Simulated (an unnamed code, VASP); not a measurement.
This is a calculation of CoO for the unnamed code.

The input input.yaml:

```yaml
crystal:
  lattice:
    - [2.85629923, 0.0, 0.0]
    - [-1.42814961, 2.47362769, 0.0]
    - [0.0, 0.0, 2.78760653]
  atoms:
    - { symbol: Co, position: [0.0, 0.0, 0.0], spin: 2.0 }
    - { symbol: O, position: [0.6666666667, 0.3333333333, 0.5] }
hamiltonian:
  xc: pbe
  pseudopotentials: { kind: paw }
magnetization:
  spin_polarized: true
kpoints:
  mp_grid: { grid: [11, 11, 10] }
scf:
  occupations: { method: fermi_dirac, width: 0.05 }
output:
  forces: true
  stress: true
  eigenvalues: true
```

Potentials or basis: unnamed-code PAW.

Launch:

```bash
$ dft run input.yaml --threads 1 --pin off --max-ram 3584MiB --backend cpu --events-out ev --progress --plain --runs-dir out
```

Question: Set up the same calculation for VASP 6.6.1. Potentials there: VASP PAW PBE potentials, release 64 (Co, O).

Answer: As run (the cutoff follows the program's own potentials):

The input INCAR:

```
ALGO = Normal
EDIFF = 1E-6
ENCUT = 520
GGA = PE
ISIF = 2
ISMEAR = -1
ISPIN = 2
LASPH = True
LCHARG = False
LMAXMIX = 4
LORBIT = 11
LREAL = False
LWAVE = False
MAGMOM = 2 0
NBANDS = 18
NELM = 150
PREC = Accurate
SIGMA = 0.05
```

KPOINTS

```
k-points
0
Gamma
  11 11 10
```

The input POSCAR:

```
CoO
1.0
    2.8562992300      0.0000000000      0.0000000000
   -1.4281496100      2.4736276900      0.0000000000
    0.0000000000      0.0000000000      2.7876065300
Co O
1 1
Direct
    0.0000000000      0.0000000000      0.0000000000
    0.6666666667      0.3333333333      0.5000000000
```

Potentials or basis: VASP PAW PBE potentials, release 64 (Co, O).

The run is started by

```console
$ cat potpaw_PBE.64/Co/POTCAR potpaw_PBE.64/O/POTCAR > POTCAR
$ mpirun -np 1 vasp_std > vasp.out
```

Both were run:

|  | VASP | unnamed code | unnamed code less VASP |
| --- | --- | --- | --- |
| gap on the k mesh at the Fermi level (eV) | none | none | - |
| pressure (GPa) | -8.2 | -7.8 | +0.41 |
| largest component of the traceless stress (GPa) | 3.26 | 2.91 | -0.341 |
| net moment per atom (μB) | 1.50 | 1.50 | 0.000 |
| size of the moment on the site where the two differ most (μB) | 2.56 | 2.52 | -0.039 |

Site moments also hang on the region over which each program counts them. A gap of «none» marks a metal or a gap that the smearing closes. The two sets of potentials don't hold the same shells in valence.

Caveats: a cell with one magnetic atom can't hold antiferromagnetic order, which such compounds often take; semilocal functionals often make such compounds metallic where correlation or magnetic order opens a gap, which also shifts bond lengths; the pressure holds a Pulay correction of +0.7 GPa for the finite cutoff (unnamed code).

How long it took:

|  | unnamed code | VASP |
| --- | --- | --- |
| wall time | 8.3 s | not given |
| run on | 1 thread | 1 core |
| processor | Intel Xeon at 2.3 GHz | AMD EPYC 9R45 (Zen 5) |
| launch command | `dft run input.yaml --threads 1 --pin off --max-ram 3584MiB --backend cpu --events-out ev --progress --plain --runs-dir out` | `mpirun -np 1 vasp_std > vasp.out` |

Each run was timed once on a shared host, so it is rough. A run may also have computed things that aren't shown. The unnamed code was a development build.
